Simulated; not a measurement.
An input:

```yaml
crystal:
  lattice:
    - [2.5020384049, 0.0, 0.0]
    - [-1.2510192024, 2.1668288199, 0.0]
    - [0.0, 0.0, 4.4688933305]
  atoms:
    - { symbol: Cr, position: [0.3333333333, 0.6666666667, 0.25] }
    - { symbol: Cr, position: [0.6666666667, 0.3333333333, 0.75] }
hamiltonian:
  xc: revpbe
  pseudopotentials:
    kind: paw
    paw:
      Cr: "pseudopotentials/Cr.paw"
basis:
  ecutwfc: 420
  fft_grid_basis: typed
kpoints:
  mp_grid: { grid: [24, 24, 12], shift: [0, 0, 0] }
magnetization:
  spin_polarized: false
scf:
  occupations: { method: fermi_dirac, width: 0.1 }
```

Terminal output

```
Engine: dft, aarch64-unknown-linux-gnu
Pseudopotentials: kind: paw
Pseudopotential: Cr, paw, valence charge 14, recommended cutoff 420 eV (normal) 
Functional definition: revPBE
  parameter kappa = 1.245
  parameter beta = 0.06672455060314922
  exchange = pbe_x(kappa = kappa, mu = beta*pi^2/3)
  correlation = pbe_c(beta = beta)
Crystal: 2 atoms, lattice volume = 24.228 Å³
Basis set: ecut = 420 eV, 489 PW (Γ)
Bands: 18, of which v1, the nominal top of the filled ones, is band 14 counted from 1 (13 counted from 0)
Symmetry: 24 space group operations
Space group: P63/mmc (ITA 194), of the structure as read, at distance tolerance 2.9e-5 Å
k-points: 427 of 6912
Non-local potential: Cr, projectors of the file, l = 0: 3, l = 1: 2, l = 2: 3, l = 3: 1
PAW form: soft (Blöchl's): semilocal exchange-correlation on the pseudo side does not see the compensation charge
PAW frozen core: Cr, regenerated for the run's functional, and the local potential with it (the file was generated under x = pbe(κ = 0.804, μ = 0.2195149727645171), c = pbe(β = 0.06672455060314922))
PAW one-centre angular grid: Cr, 590 points (default); XC on 64 Gauss nodes
Initial density: superposition of atomic densities (neutral atoms: chi_scale 0, normalization atom), corrected by the library's trained network
Initial wavefunctions: pseudopotential atomic-orbital guess
Functional: x = revpbe(κ = 1.245, μ = 0.2195149727645171), c = pbe(β = 0.06672455060314922)
SCF iter   1: F=—  HF=-6761.131914 eV  |F-HF|=—  |Δ(HF+E_count)|=         —  Δρ=9.17e-3  dr2=1.62e-2  ethr=1.77e-3  ⟨swp⟩=4.1  Hψ=60647  notcnv=0
automatic band count: the SCF goes on with 22 bands, as 18 were too few: the levels above may hold too much charge
SCF iter   2: F=—  HF=-6761.129764 eV  |F-HF|=—  |Δ(HF+E_count)|=   2.15e-3  Δρ=4.76e-3  dr2=4.68e-3  ethr=5.78e-5  ⟨swp⟩=1.0  Hψ=12810  notcnv=0
SCF iter   3: F=—  HF=-6761.128889 eV  |F-HF|=—  |Δ(HF+E_count)|=   8.75e-4  Δρ=5.30e-4  dr2=4.83e-5  ethr=1.67e-5  ⟨swp⟩=2.2  Hψ=11460  notcnv=0
SCF iter   4: F=—  HF=-6761.128877 eV  |F-HF|=—  |Δ(HF+E_count)|=   1.20e-5  Δρ=1.06e-4  dr2=1.55e-6  ethr=1.72e-7  ⟨swp⟩=2.4  Hψ=13389  notcnv=0
SCF iter   5: F=—  HF=-6761.128877 eV  |F-HF|=—  |Δ(HF+E_count)|=   1.03e-7  Δρ=3.59e-5  dr2=1.65e-7  ethr=5.52e-9  ⟨swp⟩=2.4  Hψ=15113  notcnv=0
SCF iter   6: F=-6761.128877 eV  HF=-6761.128877 eV  |F-HF|=7.14e-10  |Δ(HF+E_count)|=   7.34e-8  Δρ=3.78e-6  dr2=1.79e-9  ethr=3.57e-10  ⟨swp⟩=2.0  Hψ=17258  notcnv=0
SCF 1 converged in 6 iterations: F = -6761.128877 eV  dr2 = 1.79e-9
SCF converged after 6 iterations
Free energy (F): -6761.128877 eV
Harris-Foulkes:  -6761.128877 eV  (|F-HF|=7.14e-10)
Internal energy: -6761.022665 eV  (E = F + TS)
E sigma→0 (E₀):  -6761.075771 eV
Entropy (-TS):   -0.106213 eV (-53.106 meV/atom)
Fermi energy:    18.318482 eV
--- Per-component energies (eV) ---
  E_band       = -311.876466
  E_kinetic    = 685.821285
  E_local      = -2445.188841  (includes V_loc(G=0)·N_el)
  E_nonlocal   = 156.469212
  E_hartree    = 1063.030610
  E_xc         = -279.760707
  E_vxc        = -356.509830  (∫ρ·V_xc dr)
  E_paw        = -2396.382384  (= ΣΔE_a)
  E_vpaw       = -478.528276  (= ΣTr[D̂ρ^β])
  E_aug_tail   = 0.000775  (compensation charges beyond the density's cutoff)
  E_ewald      = -3544.939766
  E_core_change = -0.072849  (= ΣΔE_core)
  E_smearing   = -0.106213  (= −TS)
  E_closure    = -0.000000  (closes the sum)
  Σ components = -6761.128877   (vs F -6761.128877, Δ=0.00e0)
```

The run behind this (2 atoms in its input) took 5.3 s on 2 threads (processor not recorded). The program was a development build.
